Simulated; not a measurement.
Theory: DFT PBE, scalar-relativistic, plane waves, PAW, and for the lanthanide a 4f-in-core norm-conserving potential. All cells share a 690 eV cutoff and Γ-centred k meshes spaced at most about 0.3 Å⁻¹ (about 0.25 or finer for metals, 2π included). No spin polarisation.

All energies are static (0 K, no zero-point motion).

Question: Order these relaxed structures of LiSm by energy, lowest first, with the energy over the lowest of them.
A.

Space group P4/nmm:1 (No. 129). a = 3.677 Å, b = 3.677 Å, c = 7.942 Å, α = 90.00°, β = 90.00°, γ = 90.00°
```csv
atom,site,symmetry,x,y,z
Li,2c,4mm,0.0000,0.5000,0.5847
Sm,2c,4mm,0.0000,0.5000,0.1483
```

B.

Space group Fm-3m (No. 225). a = 6.199 Å, b = 6.199 Å, c = 6.199 Å, α = 90.00°, β = 90.00°, γ = 90.00°
```csv
atom,site,symmetry,x,y,z
Li,4b,m-3m,0.5000,0.0000,0.0000
Sm,4a,m-3m,0.0000,0.0000,0.0000
```

C.

Space group Fd-3m:1 (No. 227). a = 7.465 Å, b = 7.465 Å, c = 7.465 Å, α = 90.00°, β = 90.00°, γ = 90.00°
| atom | site | symmetry | x | y | z |
| --- | --- | --- | --- | --- | --- |
| Li | 8b | -43m | 0.0000 | 0.0000 | 0.5000 |
| Sm | 8a | -43m | 0.5000 | 0.0000 | 0.5000 |

D.

Space group Pm-3m (No. 221). a = 3.773 Å, b = 3.773 Å, c = 3.773 Å, α = 90.00°, β = 90.00°, γ = 90.00°
```
atom  site  symmetry       x       y       z
  Li    1a      m-3m  0.0000  0.0000  0.0000
  Sm    1b      m-3m  0.5000  0.5000  0.5000
```

Answer: A (0 meV/atom), D (97 meV/atom), C (213 meV/atom), B (481 meV/atom). Forms: A P4/nmm; D caesium chloride type, Pm-3m; C NaTl (B32) type, Fd-3m; B rock salt type, Fm-3m. Counting all near atoms (those within 1.25 times the shortest distance at each site; a plus sign parts nearer from farther groups): A has Li 4+5, Sm 13; D has Li 8+6, Sm 8+6; C has Li 8+6, Sm 8+6; B has Li 6, Sm 6. All come from invented guesses. Shaken at random and relaxed again, A came back. Even the lowest of the cells shown lies +0.06 eV/atom against the elements.

Cells without such a test can be saddle points. Some structure types and database cells were kept out of the candidates from the start, so a known form may be missing.

The lanthanide is trivalent by construction, without f bands, f moments or other valences. The reference runs of the other elements, and any phases without the lanthanide, used 420 eV, which shifts energies against them by under 10 meV/atom. The lanthanide's reference is the lowest of its hcp, dhcp and fcc cells.
